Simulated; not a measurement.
**Al₃N polymorphs, one row open**

Computed with an electronic-structure code, DFT PBE, scalar-relativistic, plane waves, PAW. All cells share a 420 eV cutoff and Γ-centred k meshes spaced at most about 0.3 Å⁻¹ (about 0.25 or finer for metals, 2π included). No spin polarisation.

Temperature and zero-point effects are left out. Rows are sorted by volume; energies count from the lowest form computed. Coordination counts Al atoms around N (those within 1.25 times the shortest such distance or 1.15 times the sum of covalent radii; a slash parts the counts of unlike sites). The table shows 6 of 8 forms computed.

```tsv
row	form	source	atoms	coordination	V (Å³/atom)	gap on mesh (eV)	ΔE (meV/atom)
1	P6_3/mcm	invented	8	N 6	13.4	0	113
2	Cmmm	invented	4	N 4	14.6	0	143
3	Aem2	invented	8	N 4	14.8	0	46
4	P1	invented	8	N 4/5	15.0	0	0
5	anti-ReO3 type, Pm-3m	invented	4	N 6	16.1	0	?
6	P6/mmm	invented	4	N 2	17.2	0	752
```

The cell of row 5:

```
CELL_PARAMETERS angstrom
4.00912 0.00000 0.00000
0.00000 4.00912 0.00000
0.00000 0.00000 4.00912
ATOMIC_POSITIONS crystal
Al 0.50000 0.00000 0.00000
Al 0.00000 0.50000 0.00000
Al 0.00000 0.00000 0.50000
N 0.00000 0.00000 0.00000
```

Question: How far above the lowest form does the open row lie?

Answer: 0.69 eV/atom, which puts it above row 2 and below row 6. Counting Al atoms around N, row 5 has N 6 and the lowest form (row 4) has N 4/5.

An observed structure of this formula, if there is one, may be missing.

Cells relaxed within their symmetry can be saddle points. Some types were kept out of the candidates beforehand, so the set may lack a known form.
